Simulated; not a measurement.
## Notes on CuBiSCl₂

```xyz
10
Lattice="3.8695 0.0000 0.0000 1.9347 -6.6807 0.0000 0.0000 0.0000 -8.5984" Properties=species:S:1:pos:R:3 pbc="T T T"
Cl    1.9347   -2.0873   -3.7648
Cl    3.8695   -4.5934   -8.0640
Cl    3.8695   -4.5934   -4.8336
Cl    1.9347   -2.0873   -0.5344
Bi    1.9347   -2.7856   -6.4488
Bi    3.8695   -3.8951   -2.1496
Cu    0.0000    0.0000   -4.2992
Cu    0.0000    0.0000    0.0000
S     3.8695   -1.0819   -6.4488
S     1.9347   -5.5989   -2.1496
```

Level: PBE, no spin polarisation; 420 eV; 7×7×3 Γ-centred mesh; cold occupations (width 0.1736 eV); the program, fixed geometry.

(1) Is the cell too large or too small?

(2) Where is the largest force?

(3) What do density and ELF say about some of the short contacts?

(4) Is there a gap, and of what kind?

Origin: a known structure type with other elements, at an estimated volume, so it need not be a known compound. Caveats: no spin-orbit coupling, which can shift this gap by tenths of an eV; atoms or cell far from equilibrium; wide smearing.

## Answers

(1) The pressure is 2.7 GPa (compression positive), so with the atoms held at these fractions the cell would first expand; the forces are large, so a full relaxation may end otherwise. The principal stresses -0.9, 3.0, 6.0 GPa differ, so its shape would change too.

(2) The largest is on S9 (and as large on other atoms): 2.08 eV/Å, components (0.00, 2.08, 0.00). It makes 63° with the line to a nearest neighbour, Cu7 at 2.41 Å.

(3) Cu–S at 2.41 Å: least valence density 0.41 e/Å³ and ELF 0.21 there. Bi–S at 2.58 Å: least valence density 0.48 e/Å³ and ELF 0.47 there. Cl–Bi at 2.77 Å: least valence density 0.30 e/Å³ and ELF 0.28 there. These are pseudo-fields; inside the PAW spheres they differ from the all-electron ones.

(4) The gap is 0.91 eV, direct at the points sampled. A semilocal functional usually gives too small a gap.

The run behind this (10 atoms in its input) took 2.4 min of wall time on one thread (processor not recorded). The program was a development build.
